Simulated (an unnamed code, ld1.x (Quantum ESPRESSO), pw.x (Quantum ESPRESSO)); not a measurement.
# scandium (Sc): does the RRKJ potential hold in the solid?

- Element: scandium (Sc)
- Generator: ld1.x (Quantum ESPRESSO) 7.5
- Type: norm-conserving RRKJ (Kleinman–Bylander form)
- Functional: PBE
- Relativity: scalar-relativistic
- Frozen core: [Ar]
- Valence charge: 3
- Reference configuration: 3d1 4s0 4p0 (charge +2)
- Partial waves: 4p (bound, empty): rc 3.50 bohr; 3d (bound): rc 1.45 bohr; 4s (bound, empty): rc 2.30 bohr
- Local potential: the s channel
- Core correction: a·sin(br)/r model core, default radius (core density twice the valence density)

Crystal test: fcc Sc in pw.x 7.5, no spin, 12³ k-points, Fermi–Dirac smearing 0.01 Ry, cutoffs 85/340 Ry. The lattice is a test structure that the element need not adopt, and mesh and smearing are coarse.

pw.x input:

```
&control
  calculation='scf', prefix='x', pseudo_dir='./', outdir='./tmp', tstress=.true., disk_io='none'
/
&system
  ibrav=0, nat=1, ntyp=1, ecutwfc=85, ecutrho=340, nbnd=8,
  occupations='smearing', smearing='fd', degauss=0.01
/
&electrons
  conv_thr=1e-09, mixing_beta=0.4, electron_maxstep=70
/
ATOMIC_SPECIES
Sc 1.0 Sc.UPF
CELL_PARAMETERS angstrom
  0.00000000 2.31629884 2.31629884
  2.31629884 0.00000000 2.31629884
  2.31629884 2.31629884 0.00000000
ATOMIC_POSITIONS crystal
Sc 0.0000 0.0000 0.0000
K_POINTS automatic
12 12 12 0 0 0
```

```bash
pw.x < Sc.scf.in > Sc.scf.out
```

Problem. How does the run end?

Solution. It converges; the pressure is -0.38 GPa against 0.01 GPa from all-electron LAPW. The largest radius (3.50 bohr) exceeds half the bond length (3.10 bohr), so the spheres overlap, which is one possible source of error among others. The log shows:

```
     scf convergence threshold =      1.0E-09
     Exchange-correlation= PBE
     number of k points=    72  Fermi-Dirac smearing, width (Ry)=  0.0100
     iteration #  1     ecut=    85.00 Ry     beta= 0.40
     total energy              =      -4.38213820 Ry
     estimated scf accuracy    <       1.51984882 Ry
     iteration #  2     ecut=    85.00 Ry     beta= 0.40
     total energy              =      -4.13301159 Ry
     estimated scf accuracy    <       0.44138029 Ry
     iteration #  3     ecut=    85.00 Ry     beta= 0.40
     total energy              =      -4.21988962 Ry
     estimated scf accuracy    <       0.05514860 Ry
     iteration #  4     ecut=    85.00 Ry     beta= 0.40
     total energy              =      -4.22043968 Ry
     estimated scf accuracy    <       0.01284048 Ry
     [... 6 iterations left out ...]
     iteration # 11     ecut=    85.00 Ry     beta= 0.40
     total energy              =      -4.21876040 Ry
     estimated scf accuracy    <       0.00000093 Ry
     iteration # 12     ecut=    85.00 Ry     beta= 0.40
     total energy              =      -4.21876054 Ry
     estimated scf accuracy    <          1.5E-09 Ry
     iteration # 13     ecut=    85.00 Ry     beta= 0.40
     total energy              =      -4.21876054 Ry
     estimated scf accuracy    <       0.00000001 Ry
     iteration # 14     ecut=    85.00 Ry     beta= 0.40
     the Fermi energy is     4.9877 ev
!    total energy              =      -4.21876054 Ry
     estimated scf accuracy    <          8.4E-10 Ry
     smearing contrib. (-TS)   =      -0.00865867 Ry
     The total energy is F=E-TS. E is the sum of the following terms:
     one-electron contribution =       2.79839604 Ry
     hartree contribution      =       0.03618366 Ry
     xc contribution           =      -2.33116181 Ry
     ewald contribution        =      -4.71351976 Ry
     convergence has been achieved in  14 iterations
          total   stress  (Ry/bohr**3)                   (kbar)     P=       -3.77
     Message from routine punch:
     Nothing written, as per user request (disk_io='none')
```

One of the runs behind this needed 2.7 s (wall time) on one thread of Intel Xeon Platinum 8488C. The host was shared with other jobs.
